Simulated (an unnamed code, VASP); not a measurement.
## LiSe in VASP and in the unnamed code

```
CELL_PARAMETERS angstrom
3.31348 0.00000 0.00000
0.00000 3.31348 0.00000
0.00000 0.00000 30.00000
ATOMIC_POSITIONS crystal
Li 0.00000 0.00000 0.50000
Li 0.50000 0.50000 0.50000
Se 0.00000 0.50000 0.56221
Se 0.50000 0.00000 0.43779
```

The cell was built by a generator and needn't be a form met in nature.

Alike in both runs: functional PBE; dispersion D3(BJ); k mesh 12 × 12 × 1; occupations gaussian, width 0.1 eV; no spin polarisation.

The unnamed code relaxed the structure, and its values are those at the end. VASP's run is a single point on that final structure, the one shown.

|  | VASP | unnamed code |
| --- | --- | --- |
| version | VASP 6.6.1 | unnamed code |
| potentials or method | VASP PAW PBE potentials, release 64 (Li_sv, Se) | scalar-relativistic, plane waves, PAW |
| plane-wave cutoff (eV) | 520 | 420 |
| valence electrons in the cell | 18 | 38 |

```csv
,VASP,unnamed code,unnamed code less VASP
gap on the k mesh at the Fermi level (eV),none,none,-
rms of the force components (eV/Å),0.006,0.000,-0.0055
"work function, face that differs most (eV)",5.97,5.97,+0.004
```

A gap of «none» marks a metal or a gap that the smearing closes. The functional is the same, so the differences come from potentials, cutoffs and numerics. The two sets of potentials don't hold the same shells in valence.
